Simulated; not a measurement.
input.yaml

```yaml
crystal:
  lattice:
    - [0.0, 2.4028568844, 2.4028568844]
    - [2.4028568844, 0.0, 2.4028568844]
    - [2.4028568844, 2.4028568844, 0.0]
  atoms:
    - { symbol: Sn, position: [0.0, 0.0, 0.0] }
hamiltonian:
  xc: rpbe
  pseudopotentials:
    kind: paw
    paw:
      Sn: "pseudopotentials/Sn.paw"
basis:
  ecutwfc: 420
  fft_grid_basis: typed
kpoints:
  mp_grid: { grid: [13, 13, 13], shift: [0, 0, 0] }
magnetization:
  spin_polarized: false
scf:
  occupations: { method: fermi_dirac, width: 0.1 }
  lower_state_search: "off"
output:
  stress: true
  write_density: true
  write_potential: true
  elf: true
  volumetric_format: npy
```

Terminal output

```
Engine: dft, x86_64-unknown-linux-gnu
Pseudopotentials: kind: paw
Pseudopotential: Sn, paw, valence charge 14, recommended cutoff 420 eV (normal) 
Functional definition: RPBE
  parameter kappa = 0.804
  parameter beta = 0.06672455060314922
  exchange = rpbe_x(kappa = kappa, mu = beta*pi^2/3)
  correlation = pbe_c(beta = beta)
Crystal: 1 atoms, lattice volume = 27.747 Å³
Basis set: ecut = 420 eV, 537 PW (Γ)
Bands: 11, of which v1, the nominal top of the filled ones, is band 7 counted from 1 (6 counted from 0)
Symmetry: 48 space group operations
Space group: Fm-3m (ITA 225), of the structure as read, at distance tolerance 3.0e-5 Å
k-points: 84 of 2197
Non-local potential: Sn, projectors of the file, l = 0: 2, l = 1: 2, l = 2: 2, l = 3: 2
PAW form: soft (Blöchl's): semilocal exchange-correlation on the pseudo side does not see the compensation charge
PAW frozen core: Sn, regenerated for the run's functional, and the local potential with it (the file was generated under x = pbe(κ = 0.804, μ = 0.2195149727645171), c = pbe(β = 0.06672455060314922))
PAW one-centre angular grid: Sn, 590 points (default); XC on 64 Gauss nodes
Initial density: superposition of atomic densities (neutral atoms: chi_scale 0, normalization atom), corrected by the library's trained network
Initial wavefunctions: pseudopotential atomic-orbital guess
Functional: x = rpbe, c = pbe(β = 0.06672455060314922)
SCF iter   1: F=—  HF=-6032.707206 eV  |F-HF|=—  |Δ(HF+E_count)|=         —  Δρ=2.29e-3  dr2=7.75e-4  ethr=1.77e-3  ⟨swp⟩=4.9  Hψ=5428  notcnv=0
SCF iter   2: F=—  HF=-6032.706387 eV  |F-HF|=—  |Δ(HF+E_count)|=   8.19e-4  Δρ=1.00e-3  dr2=1.48e-4  ethr=5.53e-6  ⟨swp⟩=2.0  Hψ=2084  notcnv=0
SCF iter   3: F=—  HF=-6032.706400 eV  |F-HF|=—  |Δ(HF+E_count)|=   1.33e-5  Δρ=2.83e-4  dr2=1.32e-5  ethr=1.06e-6  ⟨swp⟩=2.0  Hψ=1391  notcnv=0
SCF iter   4: F=—  HF=-6032.706402 eV  |F-HF|=—  |Δ(HF+E_count)|=   2.07e-6  Δρ=1.96e-5  dr2=5.61e-8  ethr=9.43e-8  ⟨swp⟩=2.0  Hψ=1455  notcnv=0
iter 5 did not close the SCF: its close was put off for the readings that it lacked (scf_convergence_deferred on its scf_iter line)
SCF iter   5: F=-6032.706402 eV  HF=-6032.706402 eV  |F-HF|=2.91e-11  |Δ(HF+E_count)|=   7.67e-9  Δρ=1.60e-6  dr2=8.10e-10  ethr=4.00e-10  ⟨swp⟩=2.0  Hψ=1508  notcnv=0
SCF iter   6: F=-6032.706402 eV  HF=-6032.706402 eV  |F-HF|=1.82e-12  |Δ(HF+E_count)|=  1.29e-10  Δρ=1.67e-7  dr2=4.43e-12  ethr=5.78e-12  ⟨swp⟩=4.4  Hψ=4383  notcnv=0
SCF 1 converged in 6 iterations: F = -6032.706402 eV  dr2 = 4.43e-12
SCF converged after 6 iterations
Free energy (F): -6032.706402 eV
Harris-Foulkes:  -6032.706402 eV  (|F-HF|=1.82e-12)
Internal energy: -6032.688377 eV  (E = F + TS)
E sigma→0 (E₀):  -6032.697390 eV
Entropy (-TS):   -0.018026 eV (-18.026 meV/atom)
Fermi energy:    10.773155 eV
--- Per-component energies (eV) ---
  E_band       = -83.563282
  E_kinetic    = 185.349403
  E_local      = -836.917450  (includes V_loc(G=0)·N_el)
  E_nonlocal   = -33.423434
  E_hartree    = 524.728159
  E_xc         = -383.384880
  E_vxc        = -95.437764  (∫ρ·V_xc dr)
  E_paw        = -4142.752797  (= ΣΔE_a)
  E_vpaw       = -352.590413  (= ΣTr[D̂ρ^β])
  E_aug_tail   = -0.000000  (compensation charges beyond the density's cutoff)
  E_ewald      = -1346.313655
  E_core_change = 0.026277  (= ΣΔE_core)
  E_smearing   = -0.018026  (= −TS)
  E_closure    = -0.000000  (closes the sum)
  Σ components = -6032.706402   (vs F -6032.706402, Δ=0.00e0)
--- Stress (GPa, compression-positive) ---
        1.844499      -0.000000       0.000000
       -0.000000       1.844499      -0.000000
        0.000000      -0.000000       1.844499
  P = ⅓ Tr σ = 1.8445 GPa (18.445 kbar)
--- Band table (eV; the first three rows and the last of 84) ---
  k-point 0: bands = ["-10.8924", "-10.8924", "-10.8924", "-10.8213", "-10.8213", "-0.2492", "18.3127", "18.3127", "18.3127", "21.2553", "22.3760"]
  k-point 1: bands = ["-10.8920", "-10.8879", "-10.8879", "-10.8214", "-10.8214", "-0.1293", "17.0324", "18.1229", "18.1229", "20.7016", "22.7040"]
  k-point 2: bands = ["-10.8910", "-10.8782", "-10.8782", "-10.8187", "-10.8187", "0.2306", "14.6772", "17.6990", "17.6990", "20.3816", "23.3492"]
  k-point 83: bands = ["-10.8805", "-10.8692", "-10.8389", "-10.7922", "-10.7331", "6.0011", "8.7768", "9.3364", "10.8552", "21.3121", "22.2160"]
```

Command:

```sh
dft run input.yaml --threads 2 --pin off --max-ram 5120MiB --backend cpu --events-out ev --progress --plain --runs-dir out
```

On 2 threads of Intel(R) Xeon(R) Platinum 8488C (Sapphire Rapids) (shared host) this took about 1.4 s of wall time and 2.1 s of CPU time.
